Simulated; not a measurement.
These are results of DFT PBE, scalar-relativistic, plane waves, PAW, not measurements. Settings: cutoff 420 eV, Γ-centred meshes spaced at most about 0.3 Å⁻¹, and about 0.25 Å⁻¹ or finer for metals (2π included), Gaussian smearing. Spin is collinear in cells that carry moments; the others ran without spin or lost their moments.

Temperature and zero-point effects are left out.

Two forms of TaF4 were relaxed alike.

1. (no moments)

Space group I4/mmm (No. 139). a = 4.120 Å, b = 4.120 Å, c = 9.070 Å, α = 90.00°, β = 90.00°, γ = 90.00°
```csv
atom,site,symmetry,x,y,z
Ta,2a,4/mmm,0.0000,0.0000,0.0000
F,4e,4mm,0.5000,0.5000,0.2921
F,4c,mmm.,0.0000,0.5000,0.0000
```

2. (parallel moments up to 0.5 μB)

Space group P4/mmm (No. 123). a = 3.554 Å, b = 3.554 Å, c = 6.178 Å, α = 90.00°, β = 90.00°, γ = 90.00°
```csv
atom,site,symmetry,x,y,z
Ta,1a,4/mmm,0.0000,0.0000,0.0000
F,4i,2mm.,0.5000,0.0000,0.1835
```

Question: Which form is favoured at zero pressure, and by what margin per atom?

Answer: Cell 1 is lower, by 95 meV/atom. Cell 1 has space group I4/mmm (No. 139), 15.4 Å³/atom and no gap on its mesh; cell 2 has space group P4/mmm (No. 123), 15.6 Å³/atom and no gap. Counting F atoms around Ta (those within 1.25 times the shortest such distance or 1.15 times the sum of covalent radii; a plus sign parts nearer from farther groups), cell 1 has Ta 2+4 and cell 2 has Ta 8. Their magnetic states differ too. In cell 1, Ta has 2 F at 1.89 Å and 4 F at 2.06 Å; F on a site of symmetry 4mm has 1 Ta at 1.89 Å; F on a site of symmetry mmm is surrounded by 2 Ta at 2.06 Å. In cell 2, Ta is surrounded by 8 F at 2.11 Å; F is surrounded by 2 Ta at 2.11 Å, 1 F at 2.27 Å and 4 F at 2.51 Å. Both come from invented guesses. Shaken at random and relaxed again, cell 2 came back. The lowest form computed isn't among them: it has space group Pbam (No. 55), 17.3 Å³/atom and lies 8 meV/atom below the best shown.

No dispersion correction is applied, so the spacing and binding between layers, chains or molecules are poorly described (I4/mmm, P4/mmm), and this can change margins and order among such cells. Spin–orbit coupling, which can matter for Ta, is left out. In I4/mmm an odd number of electrons in the primitive cell allows no gap without spin; a larger cell or a magnetic state could open one. A magnetic state wasn't ruled out in cells without spin, among them I4/mmm. The magnetic state reached may not be the lowest. Cells without such a test can be saddle points. Some structure types and database cells were kept out of the candidates from the start, so a known form may be missing.

The six-coordinate form is favoured over the eight-coordinate one, probably because of crowding among the fluorides. Eight Ta–F contacts of 2.11 Å bring F atoms within 2.27 Å of each other, close enough for strong closed-shell repulsion, and the individual bonds are weaker than in an octahedron. In I4/mmm, the octahedra share their four equatorial corners. The terminal F atoms, each bound to a single Ta, form the short 1.89 Å bonds, strengthened by π donation into empty Ta d orbitals, while the bridging F atoms divide their bonding between two metals.

The higher coordination brings no gain in density: P4/mmm has the larger volume per atom, so moderate compression should not favour it over I4/mmm. The lower-lying Pbam form is more open still, which suggests that pressure could reverse its small advantage over I4/mmm. The result therefore supports a preference for octahedral over eightfold coordination between these two cells, but not I4/mmm as the ground state of TaF4.
